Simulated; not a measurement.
A surface is cut from this relaxed crystal of YPb₃:

```cif
data_structure
_symmetry_space_group_name_H-M 'Pm-3m'
_symmetry_Int_Tables_number 221
_cell_length_a 4.8986
_cell_length_b 4.8986
_cell_length_c 4.8986
_cell_angle_alpha 90.000
_cell_angle_beta 90.000
_cell_angle_gamma 90.000
_cell_volume 117.55
loop_
_atom_site_label
_atom_site_type_symbol
_atom_site_symmetry_multiplicity
_atom_site_Wyckoff_symbol
_atom_site_fract_x
_atom_site_fract_y
_atom_site_fract_z
_atom_site_occupancy
Y1 Y 1 a 0.00000 0.00000 0.00000 1
Pb1 Pb 3 c 0.00000 0.50000 0.50000 1
```

Miller indices refer to the conventional cell of Pm-3m (No. 221), a = 4.899 Å, b = 4.899 Å, c = 4.899 Å, α = 90.00°, β = 90.00°, γ = 90.00°.

Consider the (111) slab of 4 planes, 8.5 Å thick with 15 Å of vacuum as cut; outer planes YPb3 (top) and YPb3 (bottom), all atoms relaxed.

Level of theory: DFT PBE, scalar-relativistic, plane waves, PAW. Cutoff 420 eV; k points 6×6×1 on the computed 16-atom cell (Γ-centred); Gaussian smearing, width 0.10 eV; no spin polarisation. The cell repeats along c with a dipole correction in the vacuum.

(1) Give the surface energy (mean of both faces).

(2) Predict the work function.

(3) The top two planes lie 2.828 Å apart in the bulk. How does relaxation change this?

Slabs this thin can still miss converged surface energies by a few hundredths of a J/m² and work functions by about a tenth of an eV.

Spin-orbit coupling is left out, which matters for the bands of heavy elements. The AuCu3 structure is a prototype's; whether YPb3 takes it wasn't checked.

Results:

(1) 0.37 J/m².

(2) 3.71 eV.

(3) The spacing becomes 2.819 Å (-0.3 %), and the top plane rumples by 0.429 Å.

γ = (E_slab − N·E_bulk)/2A = 1.923 eV / (2 × 41.56 Å²) = 23.1 meV/Å² = 0.37 J/m², with N = 16 atoms. The top plane, flat in the bulk, buckles with Pb 0.43 Å above Y.

The small change in mean interlayer spacing hides a substantial rearrangement within the top plane: Pb ends up 0.43 Å above Y. Atomic size doesn't explain this, since yttrium's metallic radius is at least as large as lead's and a size argument would push Y outward. The likelier cause is bonding. Electropositive Y gives up charge to the Pb 6p states, and once its Pb neighbours on the vacuum side are gone, it is drawn towards those below. Leaving Pb outermost also suits lead's weaker cohesion and lower surface energy, in keeping with the modest 0.37 J/m².

The work function of 3.71 eV lies between those of elemental yttrium and lead, as expected for a mixed termination. The buckling probably raises it somewhat, because negatively polarised Pb above positive Y forms a dipole that hinders electron escape. Every (111) plane has the bulk composition, so the surface energy needs no choice of chemical potentials, but a single facet doesn't show which surface would dominate a crystal's equilibrium shape.

Wall times, where recorded: PBE cell relaxation (4 atoms), 22 s; PBE single point (2 runs, 4 to 16 atoms), 2.1 to 45 s each; PBE relaxation (16 atoms), 3.4 min. They ran on 4 threads of Arm Neoverse V1. Launch command: `dft run input.yaml --threads 4 --pin off --max-ram 10240MiB --backend cpu --events-out ev --progress --plain --runs-dir out`. Each time covers all that its run computed. The hosts were shared, so the times are rough. The program was a development build.
